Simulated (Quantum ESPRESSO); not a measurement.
# HfWS5 (P4/mmm) in Quantum ESPRESSO: reference runs

Reference runs on HfWS5: the cell as given.

Everything below comes from runs of Quantum ESPRESSO 7.5. Logs are shortened: lines on timing, memory, paths and dates and some standing lists are left out, and cuts for length are marked.

**1. The crystal as given**

It takes space group P4/mmm (No. 123, tetragonal). The conventional cell has a = 4.251 Å, b = 4.251 Å, c = 7.527 Å, α = 90.00°, β = 90.00°, γ = 90.00°. Hf (site symmetry 4/mmm) has 12 S at 3.01 to 3.09 Å as nearest neighbours. W (site symmetry 4/mmm) is surrounded by 8 S at 2.62 Å. S (site symmetry 2mm) is surrounded by 2 W at 2.62 Å and 4 S at 3.01 Å. Around S (site symmetry 4/mmm) lie 4 Hf at 3.01 Å and 8 S at 3.09 Å.

The cell was built by a generator and needn't be a form met in nature.

**2. Single point, PBE**

The input, pw.in:

```
&CONTROL
  calculation = 'scf'
  prefix = 'pwscf'
  outdir = './tmp'
  pseudo_dir = './pseudo'
  tprnfor = .true.
  tstress = .true.
  disk_io = 'nowf'
/
&SYSTEM
  ibrav = 0
  nat = 7
  ntyp = 3
  ecutwfc = 60
  ecutrho = 440
  nbnd = 38
  occupations = 'smearing'
  smearing = 'fd'
  degauss = 0.00367493
/
&ELECTRONS
  conv_thr = 1.4d-09
  electron_maxstep = 120
  mixing_beta = 0.5
/
ATOMIC_SPECIES
Hf   178.4900 Hf-sp.oncvpsp.upf
W    183.8400 W_pbe_v1.2.uspp.F.UPF
S     32.0600 s_pbe_v1.4.uspp.F.UPF
CELL_PARAMETERS angstrom
   4.2509461800    0.0000000000    0.0000000000
   0.0000000000    4.2509461800    0.0000000000
   0.0000000000    0.0000000000    7.5271907900
ATOMIC_POSITIONS crystal
Hf     0.5000000000    0.5000000000    0.0000000000
W      0.0000000000    0.0000000000    0.5000000000
S      0.0000000000    0.5000000000    0.2975424500
S      0.0000000000    0.5000000000    0.7024575500
S      0.5000000000    0.0000000000    0.2975424500
S      0.5000000000    0.0000000000    0.7024575500
S      0.0000000000    0.0000000000    0.0000000000
K_POINTS automatic
6 6 4 0 0 0
```

Potentials or basis: SSSP 1.3 efficiency PBE.

On the command line:

```console
OMP_NUM_THREADS=1 pw.x -in pw.in > pw.out
```

pw.out:

```text
This program is part of the open-source Quantum ESPRESSO suite
     for quantum simulation of materials; please cite
         "P. Giannozzi et al., J. Phys.:Condens. Matter 21 395502 (2009);
         "P. Giannozzi et al., J. Phys.:Condens. Matter 29 465901 (2017);
         "P. Giannozzi et al., J. Chem. Phys. 152 154105 (2020);
     in publications or presentations arising from this work. More details at

     Message from routine setup:
     using ibrav=0 with symmetry is DISCOURAGED, use correct ibrav instead

     G-vector sticks info
     --------------------
     sticks:   dense  smooth     PW     G-vecs:    dense   smooth      PW
     Sum        2241    1229    357               143063    57555    9009

     Using Slab Decomposition

     bravais-lattice index     =            0
     lattice parameter (alat)  =       8.0331  a.u.
     unit-cell volume          =     917.9113 (a.u.)^3
     number of atoms/cell      =            7
     number of atomic types    =            3
     number of electrons       =        56.00
     number of Kohn-Sham states=           38
     kinetic-energy cutoff     =      60.0000  Ry
     charge density cutoff     =     440.0000  Ry
     scf convergence threshold =      1.4E-09
     mixing beta               =       0.5000
     number of iterations used =            8  plain     mixing
     Exchange-correlation=  SLA  PW   PBX  PBC
                           (   1   4   3   4   0   0   0)

     celldm(1)=   8.033124  celldm(2)=   0.000000  celldm(3)=   0.000000
     celldm(4)=   0.000000  celldm(5)=   0.000000  celldm(6)=   0.000000

     crystal axes: (cart. coord. in units of alat)
               a(1) = (   1.000000   0.000000   0.000000 )
               a(2) = (   0.000000   1.000000   0.000000 )
               a(3) = (   0.000000   0.000000   1.770710 )

     reciprocal axes: (cart. coord. in units 2 pi/alat)
               b(1) = (  1.000000  0.000000  0.000000 )
               b(2) = (  0.000000  1.000000  0.000000 )
               b(3) = (  0.000000  0.000000  0.564745 )

     PseudoPot. # 1 for Hf read from file:
     Hf-sp.oncvpsp.upf
     Pseudo is Norm-conserving + core correction, Zval = 12.0
     Generated using ONCVPSP code by D. R. Hamann
     Using radial grid of 1656 points,  8 beta functions with:
                l(1) =   0
                l(2) =   0
                l(3) =   1
                l(4) =   1
                l(5) =   2
                l(6) =   2
                l(7) =   3
                l(8) =   3

     PseudoPot. # 2 for W  read from file:
     W_pbe_v1.2.uspp.F.UPF
     Pseudo is Ultrasoft + core correction, Zval = 14.0
     Generated by new atomic code, or converted to UPF format
     Using radial grid of  923 points,  8 beta functions with:
                l(1) =   0
                l(2) =   0
                l(3) =   0
                l(4) =   1
                l(5) =   1
                l(6) =   2
                l(7) =   2
                l(8) =   3
     Q(r) pseudized with  6 coefficients,  rinner =    1.350   1.350   1.350
                                                       1.350   1.350   1.350
                                                       1.350

     PseudoPot. # 3 for S  read from file:
     s_pbe_v1.4.uspp.F.UPF
     Pseudo is Ultrasoft + core correction, Zval =  6.0
     Generated by new atomic code, or converted to UPF format
     Using radial grid of  907 points,  6 beta functions with:
                l(1) =   0
                l(2) =   0
                l(3) =   1
                l(4) =   1
                l(5) =   2
                l(6) =   2
     Q(r) pseudized with  8 coefficients,  rinner =    1.300   1.300   1.300
                                                       1.300   1.300

     atomic species   valence    mass     pseudopotential
     Hf               12.00   178.49000     Hf( 1.00)
     W                14.00   183.84000     W ( 1.00)
     S                 6.00    32.06000     S ( 1.00)

     16 Sym. Ops., with inversion, found

   Cartesian axes

     site n.     atom                  positions (alat units)
         1        Hf     tau(   1) = (   0.5000000   0.5000000   0.0000000  )
         2        W      tau(   2) = (   0.0000000   0.0000000   0.8853548  )
         3        S      tau(   3) = (   0.0000000   0.5000000   0.5268612  )
         4        S      tau(   4) = (   0.0000000   0.5000000   1.2438483  )
         5        S      tau(   5) = (   0.5000000   0.0000000   0.5268612  )
         6        S      tau(   6) = (   0.5000000   0.0000000   1.2438483  )
         7        S      tau(   7) = (   0.0000000   0.0000000   0.0000000  )

     number of k points=    30  Fermi-Dirac smearing, width (Ry)=  0.0037
                       cart. coord. in units 2pi/alat
        k(    1) = (   0.0000000   0.0000000   0.0000000), wk =   0.0138889
        k(    2) = (   0.0000000   0.0000000   0.1411863), wk =   0.0277778
        k(    3) = (   0.0000000   0.0000000  -0.2823727), wk =   0.0138889
        k(    4) = (   0.0000000   0.1666667   0.0000000), wk =   0.0555556
        k(    5) = (   0.0000000   0.1666667   0.1411863), wk =   0.1111111
        k(    6) = (   0.0000000   0.1666667  -0.2823727), wk =   0.0555556
[... 22 lines left out ...]
        k(   29) = (  -0.5000000  -0.5000000   0.1411863), wk =   0.0277778
        k(   30) = (  -0.5000000  -0.5000000  -0.2823727), wk =   0.0138889

     Dense  grid:   143063 G-vectors     FFT dimensions: (  54,  54,  96)

     Smooth grid:    57555 G-vectors     FFT dimensions: (  40,  40,  72)

     Initial potential from superposition of free atoms

     starting charge      55.8976, renormalised to      56.0000

     negative rho (up, down):  6.514E-02 0.000E+00
     Starting wfcs are   43 randomized atomic wfcs

     Self-consistent Calculation

     iteration #  1     ecut=    60.00 Ry     beta= 0.50
     Davidson diagonalization with overlap
     ethr =  1.00E-02,  avg # of iterations =  2.3

     negative rho (up, down):  6.665E-02 0.000E+00

     total energy              =    -392.04029016 Ry
     estimated scf accuracy    <       0.97885884 Ry

     iteration #  2     ecut=    60.00 Ry     beta= 0.50
     Davidson diagonalization with overlap
     ethr =  1.75E-03,  avg # of iterations =  2.5
[... 105 lines left out ...]
     iteration # 14     ecut=    60.00 Ry     beta= 0.50
     Davidson diagonalization with overlap
     ethr =  8.63E-12,  avg # of iterations =  2.2

     negative rho (up, down):  7.027E-02 0.000E+00

     End of self-consistent calculation

          k = 0.0000 0.0000 0.0000 (  7203 PWs)   bands (ev):

   -64.9185 -54.3730 -29.0560 -29.0560 -28.9762 -22.7919 -22.7919 -22.7293
    -4.8938  -3.6099  -2.2671  -2.0482  -1.0837   4.3184   4.6405   4.6405
     5.1702   5.1702   5.4050   6.3073   7.9396   7.9396   8.5930   8.5930
     8.7139   9.3594   9.4427   9.7670   9.7670   9.9207  10.1741  10.5315
    10.5993  11.9283  11.9283  12.5854  13.4374  13.4374

          k = 0.0000 0.0000 0.1412 (  7175 PWs)   bands (ev):
[... 73 lines left out ...]
   -64.9184 -54.3728 -29.0656 -29.0555 -28.9748 -22.8083 -22.7904 -22.7275
    -3.6784  -3.1631  -2.8923  -2.7851  -1.6746   4.1357   4.5721   5.1626
     5.4342   6.1710   6.3633   6.4968   6.8248   6.9398   7.4426   7.5249
     7.5685   7.6151   8.3352   9.3878  10.0632  10.2597  11.3799  12.0524
    12.3506  12.4366  12.5860  13.1751  13.5815  13.7057

          k = 0.0000-0.5000-0.2824 (  7212 PWs)   bands (ev):

   -64.9184 -54.3728 -29.0656 -29.0555 -28.9748 -22.8083 -22.7904 -22.7275
    -3.5101  -3.1972  -3.0898  -2.8725  -1.4865   4.2250   4.4470   5.0427
     5.4511   5.9167   6.2739   6.8372   6.9299   7.1091   7.1711   7.3584
     7.6814   8.3216   8.5285   8.6867   9.7170   9.9125  11.4016  11.9394
    12.5774  12.7026  12.8963  13.4670  13.7857  13.9218

          k = 0.1667 0.1667 0.0000 (  7206 PWs)   bands (ev):

   -64.9184 -54.3729 -29.0583 -29.0583 -28.9755 -22.7957 -22.7954 -22.7284
    -4.5544  -3.3993  -2.3155  -2.1556  -1.5781   3.8415   4.4489   4.9039
     5.1528   5.7383   6.3767   6.6570   6.7599   7.4974   7.6808   7.9293
     8.0182   9.2762   9.4468   9.6331   9.7313   9.9091  10.8286  10.8666
    11.7837  12.2872  12.4314  13.2396  13.2525  13.4328
[... 51 lines left out ...]
   -64.9184 -54.3727 -29.0655 -29.0579 -28.9745 -22.8077 -22.7943 -22.7271
    -3.5419  -3.1118  -2.8456  -2.7444  -1.7913   4.2937   4.3565   4.5505
     5.1917   5.2895   6.0768   6.3740   6.4539   7.3474   7.6535   8.0648
     8.3472   8.4242   8.8616   9.5845  10.0375  10.1419  11.4996  12.0519
    12.1479  12.4568  12.7185  12.8883  13.2178  13.5218

          k = 0.1667-0.5000-0.2824 (  7212 PWs)   bands (ev):

   -64.9184 -54.3727 -29.0655 -29.0579 -28.9745 -22.8077 -22.7943 -22.7271
    -3.3844  -3.1171  -3.0554  -2.8122  -1.6492   4.1751   4.6159   4.7945
     5.0466   5.2545   5.8720   5.9596   6.3652   7.2761   7.7194   8.4358
     8.6118   8.9611   8.9685   9.0699   9.8415   9.9235  11.5078  11.8095
    12.4558  12.5676  12.8419  13.0175  13.2437  13.4771

          k = 0.3333 0.3333 0.0000 (  7228 PWs)   bands (ev):

   -64.9184 -54.3727 -29.0628 -29.0628 -28.9742 -22.8028 -22.8024 -22.7267
    -3.6838  -2.9028  -2.7650  -2.3070  -2.1368   3.4472   4.2433   4.5940
     4.8139   4.8992   5.7514   7.0216   7.0537   7.4343   7.4447   8.3827
     8.4572   8.8718   9.3731   9.7004  10.0853  10.4563  11.0838  11.8220
    11.8930  12.5803  12.8030  12.9766  13.0711  13.2657
[... 27 lines left out ...]
   -64.9183 -54.3726 -29.0652 -29.0627 -28.9738 -22.8065 -22.8021 -22.7262
    -3.2015  -3.0066  -2.7318  -2.6564  -2.0970   3.3596   4.1173   4.5468
     4.7461   5.1925   5.2012   6.2890   6.3820   7.5400   8.2347   8.6825
     8.9492   9.4621   9.6264   9.9682  10.1709  10.1786  11.4701  11.8870
    11.9457  12.1724  12.1996  12.6702  12.9940  13.0428

          k = 0.3333-0.5000-0.2824 (  7200 PWs)   bands (ev):

   -64.9183 -54.3726 -29.0652 -29.0627 -28.9738 -22.8065 -22.8021 -22.7262
    -3.1045  -2.9834  -2.8862  -2.6852  -2.0354   3.2025   4.3406   4.7039
     5.0823   5.2343   5.3034   5.7271   5.7768   7.5091   8.5329   8.6722
     8.8777   9.8837  10.0279  10.0369  10.0821  10.1192  11.4493  11.9394
    11.9831  12.1123  12.2114  12.4065  12.7863  12.8334

          k =-0.5000-0.5000 0.0000 (  7204 PWs)   bands (ev):

   -64.9183 -54.3726 -29.0651 -29.0651 -28.9735 -22.8059 -22.8059 -22.7258
    -2.9595  -2.9595  -2.5990  -2.5990  -2.3936   3.3242   3.6408   4.0905
     4.8263   4.8263   5.0562   6.8148   6.8148   7.4900   8.6418   8.6418
     8.9096   9.2699   9.7073  10.2578  10.5226  10.9911  11.0572  11.3969
    11.3969  11.4851  12.2595  13.1394  13.2346  13.2346

          k =-0.5000-0.5000 0.1412 (  7200 PWs)   bands (ev):

   -64.9183 -54.3726 -29.0651 -29.0651 -28.9735 -22.8059 -22.8059 -22.7258
    -2.9528  -2.9528  -2.6083  -2.6083  -2.3854   2.9532   3.7724   4.6583
     4.7871   5.0260   5.0260   6.3659   6.3659   7.4923   8.6300   8.8917
     8.8917   9.3541  10.0196  10.3266  10.5048  10.9151  10.9530  11.5278
    11.6271  11.6271  12.3486  12.7361  12.9775  12.9775

          k =-0.5000-0.5000-0.2824 (  7200 PWs)   bands (ev):

   -64.9183 -54.3726 -29.0651 -29.0651 -28.9735 -22.8059 -22.8059 -22.7258
    -2.9459  -2.9459  -2.6179  -2.6179  -2.3770   2.7359   4.0109   4.4283
     5.1254   5.4719   5.4719   5.7305   5.7305   7.4947   8.1317   9.0744
     9.0744   9.9462  10.1493  10.4392  10.4873  10.7397  10.8282  11.5572
    12.0336  12.0336  12.2457  12.4274  12.5578  12.5578

     the Fermi energy is     9.8118 ev

!    total energy              =    -392.49350364 Ry
     estimated scf accuracy    <          2.5E-11 Ry
     smearing contrib. (-TS)   =      -0.00464149 Ry
     internal energy E=F+TS    =    -392.48886215 Ry

     The total energy is F=E-TS. E is the sum of the following terms:
     one-electron contribution =     -69.62161682 Ry
     hartree contribution      =      56.64637230 Ry
     xc contribution           =    -111.26309445 Ry
     ewald contribution        =    -268.25052318 Ry

     convergence has been achieved in  14 iterations

     negative rho (up, down):  7.027E-02 0.000E+00

     Forces acting on atoms (cartesian axes, Ry/au):

     atom    1 type  1   force =     0.00000000    0.00000000    0.00000000
     atom    2 type  2   force =     0.00000000    0.00000000    0.00000000
     atom    3 type  3   force =     0.00000000    0.00000000    0.01321471
     atom    4 type  3   force =     0.00000000    0.00000000   -0.01321471
     atom    5 type  3   force =     0.00000000    0.00000000    0.01321471
     atom    6 type  3   force =     0.00000000    0.00000000   -0.01321471
     atom    7 type  3   force =     0.00000000    0.00000000    0.00000000

     Total force =     0.026429     Total SCF correction =     0.000009

     Computing stress (Cartesian axis) and pressure

     negative rho (up, down):  7.027E-02 0.000E+00
          total   stress  (Ry/bohr**3)                   (kbar)     P=     -131.04
  -0.00086974   0.00000000   0.00000000         -127.94        0.00        0.00
   0.00000000  -0.00086974   0.00000000            0.00     -127.94        0.00
   0.00000000   0.00000000  -0.00093288            0.00        0.00     -137.23

=------------------------------------------------------------------------------=
   JOB DONE.
=------------------------------------------------------------------------------=
```

Wall time 4.9 min (1 thread of Intel Xeon Platinum 8175M at 2.50GHz (Skylake/Cascade Lake), shared host); peak memory 1.1 GiB.

Results:

```
Free energy            : -5340.1462 eV
Pressure               : -13.1 GPa
Largest force          : 0.340 eV/Å
Band gap on the k mesh : none (metal or under the smearing width)
```

Forces on the atoms (eV/Å):
```
Hf   0.000  0.000  0.000
W    0.000  0.000  0.000
S    0.000  0.000  0.340
S    0.000  0.000 -0.340
S    0.000  0.000  0.340
S    0.000  0.000 -0.340
S    0.000  0.000  0.000
```

Stress tensor (GPa, compression positive):
```
-12.79   0.00   0.00
  0.00 -12.79   0.00
  0.00   0.00 -13.72
```

The run has no spin-orbit coupling, so splittings on Hf, W are missing.
